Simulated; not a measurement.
## Be started in the widest void in zincblende InP, 65 atoms, charge 0

The calculation used DFT, PBEsol, PAW, plane waves.

Command:

```sh
dft run in.yaml --threads 8 --pin off --max-ram 118750MiB --runs-dir r --events-out ev --progress --plain --backend cuda --devices 0, --max-vram 170GiB
```

The input less its lattice and atoms:

```yaml
crystal:
  symmetry: { detect: false }
kpoints:
  mp_grid: { grid: [1, 1, 1], shift: [0.25, 0.25, 0.25] }
hamiltonian:
  xc: pbesol
scf:
  occupations: { method: fermi_dirac, width: 0.01 }
relax:
  f_tol: 0.03
  max_steps: 80
  escape_saddle: false
  adjacent_minimum: "off"
output:
  forces: true
  eigenvalues: true
  populations: true
```

Start:

```
In P Be
1.0
    11.75602    0.00000    0.00000
     0.00000   11.75602    0.00000
     0.00000    0.00000   11.75602
In P Be
32 32 1
Direct
  0.99760 0.00105 0.99923
  0.99938 0.99867 0.49813
  0.00046 0.49984 0.99703
  0.00159 0.49880 0.50040
  0.50167 0.00150 0.00082
  0.50152 0.00090 0.49788
  0.49826 0.49940 0.00270
  0.50117 0.49999 0.49754
  0.25092 0.24925 0.99695
  0.24970 0.24970 0.50330
  0.24885 0.74945 0.99925
  0.24812 0.75134 0.50059
  0.74923 0.25244 0.99782
  0.75055 0.25288 0.49834
  0.75076 0.74934 0.00106
  0.74790 0.75033 0.50140
  0.24683 0.00202 0.25211
  0.24658 0.99900 0.74871
  0.25382 0.50277 0.24955
  0.25097 0.49899 0.74862
  0.75100 0.00235 0.25211
  0.75077 0.00047 0.75007
  0.75097 0.50195 0.24981
  0.75268 0.50114 0.75145
  0.99815 0.25287 0.25145
  0.00081 0.24797 0.75118
  0.99862 0.74847 0.25305
  0.99950 0.75249 0.74908
  0.49791 0.24920 0.24904
  0.50096 0.24919 0.75355
  0.49969 0.75022 0.24948
  0.49819 0.74928 0.75007
  0.12412 0.12237 0.12387
  0.12286 0.12620 0.62554
  0.12599 0.62559 0.12857
  0.12250 0.62550 0.62669
  0.62508 0.12470 0.12579
  0.62724 0.12687 0.62472
  0.62276 0.62497 0.12552
  0.62602 0.62449 0.62554
  0.37250 0.37471 0.12578
  0.37633 0.37870 0.62537
  0.37353 0.87722 0.12528
  0.37650 0.87387 0.62626
  0.87590 0.37528 0.12355
  0.87485 0.37843 0.62526
  0.87551 0.87653 0.12369
  0.87423 0.87655 0.62433
  0.37668 0.12579 0.37564
  0.37555 0.12480 0.87537
  0.37642 0.62344 0.37446
  0.37465 0.62623 0.87308
  0.87674 0.12511 0.37385
  0.87524 0.12438 0.87478
  0.87668 0.62352 0.37706
  0.87172 0.62740 0.87563
  0.12307 0.37406 0.37478
  0.12712 0.37548 0.87535
  0.12342 0.87556 0.37447
  0.12664 0.87455 0.87324
  0.62563 0.37649 0.37567
  0.62482 0.37628 0.87663
  0.62652 0.87603 0.37576
  0.62483 0.87951 0.87577
  0.37592 0.37408 0.37537
```

Steps:

```json
{"step": "start", "energy less the first (eV)": "0.000", "largest force component (eV/Å)": "0.699"}
{"step": "1", "energy less the first (eV)": "-0.339", "largest force component (eV/Å)": "0.229"}
{"step": "2", "energy less the first (eV)": "-0.416", "largest force component (eV/Å)": "0.160"}
{"step": "3", "energy less the first (eV)": "-0.555", "largest force component (eV/Å)": "0.246"}
{"step": "4", "energy less the first (eV)": "-0.710", "largest force component (eV/Å)": "0.342"}
{"step": "5", "energy less the first (eV)": "-0.886", "largest force component (eV/Å)": "0.394"}
{"step": "6", "energy less the first (eV)": "-1.029", "largest force component (eV/Å)": "0.301"}
{"step": "7", "energy less the first (eV)": "-1.124", "largest force component (eV/Å)": "0.130"}
{"step": "8", "energy less the first (eV)": "-1.135", "largest force component (eV/Å)": "0.222"}
{"step": "9", "energy less the first (eV)": "-1.151", "largest force component (eV/Å)": "0.064"}
{"step": "10", "energy less the first (eV)": "-1.153", "largest force component (eV/Å)": "0.017"}
```

A structure on the way, about -0.42 eV from the start:

```xyz
65
Lattice="11.7560 0.0000 0.0000 0.0000 11.7560 0.0000 0.0000 0.0000 11.7560" Properties=species:S:1:pos:R:3 pbc="T T T"
In    0.0021    0.0159    0.0250
In   11.7244   11.7337    5.8726
In   11.7407    5.8820   11.7412
In   11.7501    5.8858    5.8815
In    5.8835   11.7338   11.7327
In    5.8857   11.7514    5.8810
In    5.8959    5.8927   11.7401
In    5.8649    5.8689    5.8496
In    2.9453    2.9530   11.7504
In    2.8625    2.8689    5.9850
In    2.9496    8.8550   11.7537
In    2.9375    8.8595    5.8901
In    8.8411    2.9621   11.7491
In    8.8406    2.9422    5.8881
In    8.8180    8.8237   11.7548
In    8.8089    8.8186    5.8864
In    2.9475    0.0217    2.9412
In    2.9472   11.7376    8.8569
In    2.9005    5.9660    2.8800
In    2.9392    5.8876    8.8413
In    8.8479   11.7540    2.9474
In    8.8084    0.0040    8.8161
In    8.8469    5.8960    2.9302
In    8.8257    5.8877    8.8128
In    0.0137    2.9654    2.9532
In   11.7358    2.9480    8.8526
In   11.7453    8.8510    2.9497
In    0.0062    8.8194    8.8160
In    5.9484    2.8904    2.8742
In    5.8802    2.9366    8.8414
In    5.8792    8.8632    2.9290
In    5.8704    8.8231    8.8218
P     1.4749    1.5014    1.4772
P     1.4101    1.4064    7.4122
P     1.4242    7.4012    1.4223
P     1.4791    7.3520    7.3427
P     7.3966    1.4342    1.4230
P     7.3415    1.4781    7.3468
P     7.3501    7.3634    1.4726
P     7.3210    7.3358    7.3367
P     4.4228    4.4277    1.4667
P     4.3870    4.3853    7.3781
P     4.4142   10.3138    1.4651
P     4.4164   10.3069    7.3562
P    10.3015    4.4223    1.4693
P    10.2964    4.4098    7.3636
P    10.2837   10.2835    1.4675
P    10.2740   10.2770    7.3587
P     4.4120    1.4987    4.4282
P     4.4125    1.4658   10.2976
P     4.3849    7.4074    4.3909
P     4.4116    7.3619   10.3014
P    10.2991    1.4813    4.4150
P    10.2773    1.4606   10.2968
P    10.2851    7.3719    4.4168
P    10.2880    7.3597   10.2803
P     1.5062    4.4267    4.4263
P     1.4603    4.4207   10.2941
P     1.4728   10.3111    4.4133
P     1.4439   10.2931   10.3042
P     7.3873    4.3892    4.3764
P     7.3630    4.4205   10.2786
P     7.3620   10.2933    4.4096
P     7.3530   10.2656   10.2718
Be    4.3241    4.3194    4.3757
```

End:

```xyz
65
Lattice="11.7560 0.0000 0.0000 0.0000 11.7560 0.0000 0.0000 0.0000 11.7560" Properties=species:S:1:pos:R:3 pbc="T T T"
In    0.0028    0.0094    0.0053
In   11.6973   11.7035    5.8651
In   11.6981    5.8688   11.7003
In    0.1155    5.9129    5.9082
In    5.8624   11.7042   11.6999
In    5.9066    0.1214    5.9083
In    5.9057    5.9121    0.1176
In    5.2789    5.2856    5.2801
In    2.9594    2.9662    0.0529
In    2.9081    2.9137    6.1928
In    2.9573    8.8730    0.0083
In    2.9686    8.9345    5.9285
In    8.8662    2.9636    0.0085
In    8.9282    2.9745    5.9288
In    8.8158    8.8223   11.7429
In    8.7061    8.7124    5.9657
In    2.9598    0.0588    2.9612
In    2.9565    0.0113    8.8679
In    2.9064    6.1955    2.9097
In    2.9690    5.9343    8.9274
In    8.8664    0.0115    2.9595
In    8.8165   11.7472    8.8188
In    8.9260    5.9341    2.9719
In    8.7061    5.9705    8.7084
In    0.0524    2.9663    2.9612
In    0.0052    2.9630    8.8676
In    0.0052    8.8729    2.9596
In   11.7409    8.8229    8.8186
In    6.1896    2.9125    2.9103
In    5.9279    2.9748    8.9283
In    5.9274    8.9331    2.9717
In    5.9632    8.7126    8.7086
P     1.4703    1.4768    1.4715
P     1.3698    1.3760    7.4142
P     1.3700    7.4195    1.3721
P     1.5481    7.3956    7.3900
P     7.4128    1.3762    1.3720
P     7.3890    1.5543    7.3902
P     7.3879    7.3946    1.5503
P     7.0977    7.1045    7.1002
P     4.3779    4.3839    1.6463
P     4.4106    4.4160    7.5299
P     4.4153   10.3311    1.4909
P     4.4695   10.3624    7.3856
P    10.3244    4.4219    1.4911
P    10.3559    4.4760    7.3858
P    10.2844   10.2907    1.4635
P    10.2346   10.2410    7.3380
P     4.3774    1.6504    4.3804
P     4.4147    1.4947   10.3263
P     4.4080    7.5347    4.4112
P     4.4687    7.3896   10.3587
P    10.3259    1.4943    4.4163
P    10.2847    1.4684   10.2871
P    10.3563    7.3899    4.4717
P    10.2354    7.3417   10.2374
P     1.6443    4.3837    4.3806
P     1.4884    4.4217   10.3258
P     1.4880   10.3321    4.4165
P     1.4615   10.2911   10.2872
P     7.5282    4.4144    4.4121
P     7.3836    4.4753   10.3585
P     7.3836   10.3626    4.4717
P     7.3354   10.2414   10.2371
Be    3.8204    3.8266    3.8224
```

Self-consistency was reached.

Time: 8.6 s of wall time on one NVIDIA GB200 with 8 processor threads, on a host shared with other runs; peak host memory 2 GiB.

**Question.** How much energy did the relaxation gain, and which atom moved most?

**Answer.** 1.15 eV in 10 steps, from a start with small random displacements (neighbours that lie too close to an added atom are first pushed off); atom 8 (In) moved 1.02 Å, the median atom 0.10 Å (drift of the whole cell removed).
